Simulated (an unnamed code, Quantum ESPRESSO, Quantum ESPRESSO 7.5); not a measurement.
# Ballistic transmission: C6 chain between two Na chains

Wanted: the transmission near the Fermi level and the conductance of this junction: C6 chain between two Na chains.

Main program and level: Quantum ESPRESSO 7.5; plane-wave DFT, PBE, GBRV ultrasoft pseudopotentials (cross-check by the unnamed code with PAW datasets).

### 1. Set-up

The cell holds 18 atoms: 12 Na and 6 C. Its edges and angles: a = 7.500 Å, b = 7.500 Å, c = 46.958 Å, α = 90.0°, β = 90.0°, γ = 90.0°. Regions: left lead, 6 atoms (6 Na); channel, 6 atoms (6 C); right lead, 6 atoms (6 Na). Vacuum lies along a and b. The structure is stacked along c, and the current runs across the ab planes.

### 2. Self-consistent run

One periodic cell holds a stretch of lead, the junction and more lead; the atoms stay as built.

The input, scf.in:

```
&control
  prefix = 'scf'
  outdir = './out'
  pseudo_dir = './pseudo'
  calculation = 'scf'
  tprnfor = .true.
/
&system
  ibrav = 0
  nat = 18
  ntyp = 2
  ecutwfc = 34
  ecutrho = 170
  occupations = 'smearing'
  smearing = 'mv'
  degauss = 0.01
/
&electrons
  conv_thr = 1e-07
  mixing_beta = 0.25
  electron_maxstep = 120
  mixing_mode = 'local-TF'
/
ATOMIC_SPECIES
  Na  22.9898  na_pbe_v1.5.uspp.F.UPF
  C   12.0110  c_pbe_v1.2.uspp.F.UPF
CELL_PARAMETERS angstrom
  7.50000000000000 0.00000000000000 0.00000000000000
  0.00000000000000 7.50000000000000 0.00000000000000
  0.00000000000000 0.00000000000000 46.95840000000000
ATOMIC_POSITIONS crystal
  Na  0.500000000000 0.500000000000 0.000000000000
  Na  0.500000000000 0.500000000000 0.070274966779
  Na  0.500000000000 0.500000000000 0.140549933558
  Na  0.500000000000 0.500000000000 0.210824900337
  Na  0.500000000000 0.500000000000 0.281099867116
  Na  0.500000000000 0.500000000000 0.351374833896
  C   0.500000000000 0.500000000000 0.397036525946
  C   0.500000000000 0.500000000000 0.423229922655
  C   0.500000000000 0.500000000000 0.451765818256
  C   0.500000000000 0.500000000000 0.477959214965
  C   0.500000000000 0.500000000000 0.506495110566
  C   0.500000000000 0.500000000000 0.532688507275
  Na  0.500000000000 0.500000000000 0.578350199325
  Na  0.500000000000 0.500000000000 0.648625166104
  Na  0.500000000000 0.500000000000 0.718900132884
  Na  0.500000000000 0.500000000000 0.789175099663
  Na  0.500000000000 0.500000000000 0.859450066442
  Na  0.500000000000 0.500000000000 0.929725033221
K_POINTS automatic
  1 1 3 0 0 0
```

Command:

```
$ OMP_NUM_THREADS=1 mpirun -n 4 pw.x -nk 1 -in scf.in > scf.out
```

What it wrote:

```text
Program PWSCF v.7.5 starts
[citation notice left out]

     Parallel version (MPI & OpenMP), running on       4 processor cores
     Number of MPI processes:                 4
     Threads/MPI process:                     1

     MPI processes distributed on     1 nodes
[...]
Current dimensions of program PWSCF are:
     Max number of different atomic species (ntypx) = 10
     Max number of k-points (npk) =  40000
     Max angular momentum in pseudopotentials (lmaxx) =  4
     Message from routine setup:
     using ibrav=0 with symmetry is DISCOURAGED, use correct ibrav instead

     R & G space division:  proc/nbgrp/npool/nimage =       4
     Subspace diagonalization in iterative solution of the eigenvalue problem:
     a serial algorithm will be used

     Parallelization info
     --------------------
     sticks:   dense  smooth     PW     G-vecs:    dense   smooth      PW
     Min         677     544    138               166815   119334   15118
     Max         678     545    139               166850   119353   15133
     Sum        2709    2177    553               667309   477369   60509

     Using Slab Decomposition

     bravais-lattice index     =            0
     lattice parameter (alat)  =      14.1729  a.u.
     unit-cell volume          =   17825.1182 (a.u.)^3
     number of atoms/cell      =           18
     number of atomic types    =            2
     number of electrons       =       132.00
     number of Kohn-Sham states=           79
     kinetic-energy cutoff     =      34.0000  Ry
     charge density cutoff     =     170.0000  Ry
     scf convergence threshold =      1.0E-07
     mixing beta               =       0.2500
     number of iterations used =            8  local-TF  mixing
     Exchange-correlation= SLA  PW   PBE  PBE
                           (   1   4   3   4   0   0   0)

     celldm(1)=  14.172946  celldm(2)=   0.000000  celldm(3)=   0.000000
     celldm(4)=   0.000000  celldm(5)=   0.000000  celldm(6)=   0.000000

     crystal axes: (cart. coord. in units of alat)
               a(1) = (   1.000000   0.000000   0.000000 )
               a(2) = (   0.000000   1.000000   0.000000 )
               a(3) = (   0.000000   0.000000   6.261120 )

     reciprocal axes: (cart. coord. in units 2 pi/alat)
               b(1) = (  1.000000  0.000000  0.000000 )
               b(2) = (  0.000000  1.000000  0.000000 )
               b(3) = (  0.000000  0.000000  0.159716 )

     PseudoPot. # 1 for Na read from file:
     ./pseudo/na_pbe_v1.5.uspp.F.UPF
     Pseudo is Ultrasoft, Zval =  9.0
     Generated by new atomic code, or converted to UPF format
     Using radial grid of  819 points,  5 beta functions with:
                l(1) =   0
                l(2) =   0
                l(3) =   1
                l(4) =   1
                l(5) =   2
     Q(r) pseudized with  8 coefficients,  rinner =    1.250   1.250   1.250
                                                       1.250   1.250

     PseudoPot. # 2 for C  read from file:
     ./pseudo/c_pbe_v1.2.uspp.F.UPF
     Pseudo is Ultrasoft + core correction, Zval =  4.0
     Generated by new atomic code, or converted to UPF format
     Using radial grid of  721 points,  4 beta functions with:
                l(1) =   0
                l(2) =   0
                l(3) =   1
                l(4) =   1
     Q(r) pseudized with  8 coefficients,  rinner =    1.100   1.100   1.100

     atomic species   valence    mass     pseudopotential
     Na                9.00    22.98980     Na( 1.00)
     C                 4.00    12.01100     C ( 1.00)

      8 Sym. Ops. (no inversion) found

   Cartesian axes

     site n.     atom                  positions (alat units)
         1        Na     tau(   1) = (   0.5000000   0.5000000   0.0000000  )
         2        Na     tau(   2) = (   0.5000000   0.5000000   0.4400000  )
         3        Na     tau(   3) = (   0.5000000   0.5000000   0.8800000  )
         4        Na     tau(   4) = (   0.5000000   0.5000000   1.3200000  )
         5        Na     tau(   5) = (   0.5000000   0.5000000   1.7600000  )
         6        Na     tau(   6) = (   0.5000000   0.5000000   2.2000000  )
         7        C      tau(   7) = (   0.5000000   0.5000000   2.4858933  )
         8        C      tau(   8) = (   0.5000000   0.5000000   2.6498933  )
         9        C      tau(   9) = (   0.5000000   0.5000000   2.8285600  )
        10        C      tau(  10) = (   0.5000000   0.5000000   2.9925600  )
        11        C      tau(  11) = (   0.5000000   0.5000000   3.1712267  )
        12        C      tau(  12) = (   0.5000000   0.5000000   3.3352267  )
        13        Na     tau(  13) = (   0.5000000   0.5000000   3.6211200  )
        14        Na     tau(  14) = (   0.5000000   0.5000000   4.0611200  )
        15        Na     tau(  15) = (   0.5000000   0.5000000   4.5011200  )
        16        Na     tau(  16) = (   0.5000000   0.5000000   4.9411200  )
        17        Na     tau(  17) = (   0.5000000   0.5000000   5.3811200  )
        18        Na     tau(  18) = (   0.5000000   0.5000000   5.8211200  )

     number of k points=     2  Marzari-Vanderbilt smearing, width (Ry)=  0.0100
                       cart. coord. in units 2pi/alat
        k(    1) = (   0.0000000   0.0000000   0.0000000), wk =   0.6666667
        k(    2) = (   0.0000000   0.0000000   0.0532386), wk =   1.3333333

     Dense  grid:   667309 G-vectors     FFT dimensions: (  60,  60, 375)

     Smooth grid:   477369 G-vectors     FFT dimensions: (  54,  54, 360)

     Estimated max dynamical RAM per process >     556.88 MB

     Estimated total dynamical RAM >       2.18 GB

     Initial potential from superposition of free atoms

     starting charge     131.9243, renormalised to     132.0000

     negative rho (up, down):  2.385E-05 0.000E+00
     Starting wfcs are   84 randomized atomic wfcs

     total cpu time spent up to now is        3.4 secs

     per-process dynamical memory:   198.6 Mb

     Self-consistent Calculation

     iteration #  1     ecut=    34.00 Ry     beta= 0.25
     Davidson diagonalization with overlap
     ethr =  1.00E-02,  avg # of iterations =  7.0

     negative rho (up, down):  2.528E-08 0.000E+00

     total cpu time spent up to now is       12.9 secs

     total energy              =   -1212.91680886 Ry
     estimated scf accuracy    <      16.48256625 Ry

     iteration #  2     ecut=    34.00 Ry     beta= 0.25
[...]
negative rho (up, down):  4.411E-03 0.000E+00

[...]
negative rho (up, down):  3.513E-02 0.000E+00

[...]
total energy              =   -1212.12866518 Ry
     estimated scf accuracy    <       0.34184518 Ry

     iteration #  9     ecut=    34.00 Ry     beta= 0.25
[...]
negative rho (up, down):  3.652E-02 0.000E+00

[...]
total energy              =   -1212.12722111 Ry
     estimated scf accuracy    <       0.30733358 Ry

     iteration # 10     ecut=    34.00 Ry     beta= 0.25
[...]
negative rho (up, down):  3.659E-02 0.000E+00

[...]
total energy              =   -1212.12790204 Ry
     estimated scf accuracy    <       0.29999866 Ry

     iteration # 11     ecut=    34.00 Ry     beta= 0.25
[...]
negative rho (up, down):  3.652E-02 0.000E+00

[...]
total energy              =   -1212.10073686 Ry
     estimated scf accuracy    <       0.30288023 Ry

     iteration # 12     ecut=    34.00 Ry     beta= 0.25
[...]
negative rho (up, down):  1.687E-01 0.000E+00

[...]
total energy              =   -1212.03901230 Ry
     estimated scf accuracy    <       0.22153764 Ry

[... 69 further iterations ...]
     iteration # 82     ecut=    34.00 Ry     beta= 0.25
[...]
negative rho (up, down):  4.295E-04 0.000E+00

[...]
total energy              =   -1212.06544759 Ry
     estimated scf accuracy    <       0.02573443 Ry

     iteration # 83     ecut=    34.00 Ry     beta= 0.25
[...]
negative rho (up, down):  4.197E-04 0.000E+00

[...]
total energy              =   -1212.06553756 Ry
     estimated scf accuracy    <       0.00641027 Ry

     iteration # 84     ecut=    34.00 Ry     beta= 0.25
[...]
negative rho (up, down):  6.485E-04 0.000E+00

[...]
total energy              =   -1212.06539024 Ry
     estimated scf accuracy    <       0.00439058 Ry

     iteration # 85     ecut=    34.00 Ry     beta= 0.25
[...]
negative rho (up, down):  4.274E-04 0.000E+00

[...]
total energy              =   -1212.06545398 Ry
     estimated scf accuracy    <       0.00002995 Ry

     iteration # 86     ecut=    34.00 Ry     beta= 0.25
[...]
negative rho (up, down):  3.571E-04 0.000E+00

[...]
total energy              =   -1212.06545744 Ry
     estimated scf accuracy    <       0.00000607 Ry

     iteration # 87     ecut=    34.00 Ry     beta= 0.25
[...]
negative rho (up, down):  3.133E-04 0.000E+00

[...]
total energy              =   -1212.06545786 Ry
     estimated scf accuracy    <       0.00000563 Ry

     iteration # 88     ecut=    34.00 Ry     beta= 0.25
[...]
negative rho (up, down):  2.518E-04 0.000E+00

[...]
total energy              =   -1212.06545832 Ry
     estimated scf accuracy    <       0.00000158 Ry

     iteration # 89     ecut=    34.00 Ry     beta= 0.25
[...]
negative rho (up, down):  2.121E-04 0.000E+00

[...]
total energy              =   -1212.06545862 Ry
     estimated scf accuracy    <       0.00000176 Ry

     iteration # 90     ecut=    34.00 Ry     beta= 0.25
[...]
negative rho (up, down):  1.555E-04 0.000E+00

[...]
total energy              =   -1212.06545890 Ry
     estimated scf accuracy    <       0.00000035 Ry

     iteration # 91     ecut=    34.00 Ry     beta= 0.25
[...]
negative rho (up, down):  1.750E-04 0.000E+00

[...]
End of self-consistent calculation

          k = 0.0000 0.0000 0.0000 ( 59757 PWs)   bands (ev):

   -56.1943 -56.1943 -56.1503 -56.1503 -56.1105 -56.1089 -56.0617 -56.0617
   -56.0160 -56.0160 -55.0264 -55.0260 -28.1138 -28.1138 -28.1109 -28.1109
   -28.1108 -28.1108 -28.0796 -28.0764 -28.0663 -28.0663 -28.0663 -28.0663
   -28.0395 -28.0268 -28.0268 -28.0236 -28.0236 -28.0122 -27.9809 -27.9807
   -27.9768 -27.9768 -27.9767 -27.9767 -27.9483 -27.9482 -27.9276 -27.9276
   -27.9275 -27.9275 -26.9737 -26.9737 -26.9733 -26.9733 -26.8958 -26.8954
   -17.2609 -16.0438 -14.8410 -12.7402 -11.1585  -6.2257  -6.2257  -4.7609
    -4.7302  -4.6294  -4.6294  -3.5008  -3.4098  -3.2673  -3.0759  -2.8346
    -2.7470  -2.7470  -2.5789  -2.2291  -1.8411  -1.4253  -1.0014  -0.6263
    -0.4204  -0.4204  -0.3357  -0.3357  -0.2031  -0.2031  -0.0328

          k = 0.0000 0.0000 0.0532 ( 59677 PWs)   bands (ev):

   -56.1943 -56.1943 -56.1503 -56.1503 -56.1105 -56.1088 -56.0617 -56.0616
   -56.0160 -56.0160 -55.0264 -55.0260 -28.1138 -28.1137 -28.1109 -28.1109
   -28.1108 -28.1108 -28.0795 -28.0762 -28.0663 -28.0663 -28.0662 -28.0662
   -28.0394 -28.0268 -28.0268 -28.0236 -28.0236 -28.0122 -27.9808 -27.9807
   -27.9768 -27.9768 -27.9767 -27.9767 -27.9482 -27.9482 -27.9276 -27.9276
   -27.9275 -27.9275 -26.9737 -26.9737 -26.9733 -26.9733 -26.8958 -26.8953
   -17.2609 -16.0438 -14.8410 -12.7402 -11.1585  -6.2257  -6.2257  -4.7609
    -4.7302  -4.6294  -4.6294  -3.5008  -3.4098  -3.2674  -3.0757  -2.8348
    -2.7470  -2.7470  -2.5786  -2.2293  -1.8408  -1.4256  -1.0012  -0.6264
    -0.4205  -0.4205  -0.3352  -0.3351  -0.2049  -0.2049  -0.0282

     the Fermi energy is    -2.6515 ev

!    total energy              =   -1212.06545893 Ry
     estimated scf accuracy    <       0.00000009 Ry
     smearing contrib. (-TS)   =       0.00124707 Ry
     internal energy E=F+TS    =   -1212.06670600 Ry

     The total energy is F=E-TS. E is the sum of the following terms:
     one-electron contribution =   -1708.65127377 Ry
     hartree contribution      =     846.59843939 Ry
     xc contribution           =    -192.23771507 Ry
     ewald contribution        =    -157.77615655 Ry

     convergence has been achieved in  91 iterations

     negative rho (up, down):  1.750E-04 0.000E+00

     Forces acting on atoms (cartesian axes, Ry/au):

     atom    1 type  1   force =     0.00000000    0.00000000   -0.00204380
     atom    2 type  1   force =     0.00000000    0.00000000    0.00213680
     atom    3 type  1   force =     0.00000000    0.00000000   -0.00272061
     atom    4 type  1   force =     0.00000000    0.00000000    0.00414401
     atom    5 type  1   force =     0.00000000    0.00000000   -0.00856049
     atom    6 type  1   force =     0.00000000    0.00000000   -0.02307289
     atom    7 type  2   force =     0.00000000    0.00000000   -0.04924262
     atom    8 type  2   force =     0.00000000    0.00000000    0.07835721
     atom    9 type  2   force =     0.00000000    0.00000000   -0.04446394
     atom   10 type  2   force =     0.00000000    0.00000000    0.04422600
     atom   11 type  2   force =     0.00000000    0.00000000   -0.07821700
     atom   12 type  2   force =     0.00000000    0.00000000    0.04956712
     atom   13 type  1   force =     0.00000000    0.00000000    0.02314839
     atom   14 type  1   force =     0.00000000    0.00000000    0.00850090
     atom   15 type  1   force =     0.00000000    0.00000000   -0.00420360
     atom   16 type  1   force =     0.00000000    0.00000000    0.00265850
     atom   17 type  1   force =     0.00000000    0.00000000   -0.00219518
     atom   18 type  1   force =     0.00000000    0.00000000    0.00198119

     Total force =     0.149509     Total SCF correction =     0.000557

[...]
=------------------------------------------------------------------------------=
   JOB DONE.
=------------------------------------------------------------------------------=
```

The job ended after 14 min (4 MPI ranks of Arm Neoverse V1, shared host; peak memory 2.2 GiB; 54 min of CPU time).

Numbers from this step:

| Quantity | Value |
| --- | --- |
| free energy | -16490.9907 eV |
| Fermi energy | -2.651 eV |

The program's own clock; routines nest. Time by routine:

```csv
routine,wall time (s),calls
PWSCF,811.7,1
electrons,806.3,1
c_bands,534.6,91
cegterg,526.7,182
h_psi,351.2,1245
fftw,295.6,80942
vloc_psi,260.1,1245
sum_band,121.8,91
mix_rho,95.38,91
calbec,63,1435
ffts,62.21,11227
h_psi:calbec,44.29,1245
add_vuspsi,43.69,1245
s_psi,43.22,1245
```

The run needed 91 iterations to bring the estimated error under 1e-07 Ry; the largest force on any atom, held or free, is 2.01 eV/Å.

(Part 1 of 4 ends here.)

[Logs are printed without paths, hosts, clocks, repeated set-up lines and the standing remarks that a program may print on its own settings, such as how far it seeks lower states.]

[Hosts, paths, dates, database ids (printed as entryN), source tags and the programs' standing remarks are cut or masked in the printed files.]

[Maps of the electrostatic potential energy from the unnamed code leave out the sawtooth potential of an applied field or a dipole correction, so their vacuum need not be flat; planar profiles and work functions include it.]
